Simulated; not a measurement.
Theory: DFT PBE, scalar-relativistic, plane waves, PAW. Each cell gets a short relaxation within its symmetry: 420 eV, a coarse mesh through Γ, smearing of 0.15 eV, at most 16 steps to 0.08 eV/Å and 0.8 GPa. No spin polarisation. Energies are free energies per atom, good to about 0.1 eV/atom between metallic cells, end volumes are rough, and groups of ends are read at 0.1 Å.

Two trial cells of HfIn₄SiO₆, not yet relaxed:

A.

Space group Pmmm (No. 47). a = 4.231 Å, b = 5.348 Å, c = 9.150 Å, α = 90.00°, β = 90.00°, γ = 90.00°
```tsv
atom	site	symmetry	x	y	z
Hf	1e	mmm	0.0000	0.5000	0.0000
In	4v	m..	0.5000	0.7528	0.2537
Si	1c	mmm	0.0000	0.0000	0.5000
O	2r	mm2	0.0000	0.5000	0.3410
O	2q	mm2	0.0000	0.0000	0.8344
O	1h	mmm	0.5000	0.5000	0.5000
O	1b	mmm	0.5000	0.0000	0.0000
```

B.

Space group C2 (No. 5). a = 5.822 Å, b = 10.118 Å, c = 5.893 Å, α = 90.00°, β = 109.21°, γ = 90.00°
```csv
atom,site,symmetry,x,y,z
Hf,2a,2,0.5000,0.3318,0.0000
In,2b,2,0.0000,0.0002,0.5000
In,2a,2,0.0000,0.4958,0.0000
In,2b,2,0.5000,0.1573,0.5000
In,2b,2,0.0000,0.3342,0.5000
Si,2a,2,0.0000,0.1638,0.0000
O,4c,1,0.7196,0.4965,0.2324
O,4c,1,0.7561,0.1731,0.2239
O,4c,1,0.7426,0.3184,0.7720
```

Problem. Which is lower as given, and which after relaxing?

Solution. As given, B is lower by 1.26 eV/atom. Relaxed, B is lower by 1.04 eV/atom, so the order holds. A goes from Pmmm at 17.3 Å³/atom to Pmmm at 17.2 Å³/atom and gains 0.96 eV/atom. B goes from C2 at 13.7 Å³/atom to C2 at 15.8 Å³/atom and gains 0.74 eV/atom. The closest pair in A goes from O–O at 2.57 Å to Si–O at 1.57 Å. The closest pair in B goes from Si–O at 2.24 Å to Si–O at 1.85 Å. At the end: counting O atoms around Hf, In and Si (those within 1.25 times the shortest such distance or 1.15 times the sum of covalent radii; a plus sign parts nearer from farther groups; the shortest distance is added where it is long for a bond; a slash parts the counts of unlike sites), A has Hf 2, In 1+5, Si 2 and B has Hf 6, In 2+4 from 3.0 Å/4+2 from 3.0 Å/6/6 from 3.2 Å, Si 6.

These runs have no spin–orbit coupling, which can matter for Hf.

Time and hardware: of two of the runs behind this (PBE cell relaxation; inputs of 12 atoms), the shorter needed 2.7 min of wall time and the longer 3.8 min, on one thread of Intel Xeon Platinum 8175M (Skylake/Cascade Lake). Launch command: `dft run input.yaml --threads 1 --pin off --max-ram 2560MiB --backend cpu --events-out ev --progress --plain --runs-dir out`. The hosts were shared with other jobs. The program was a development build.
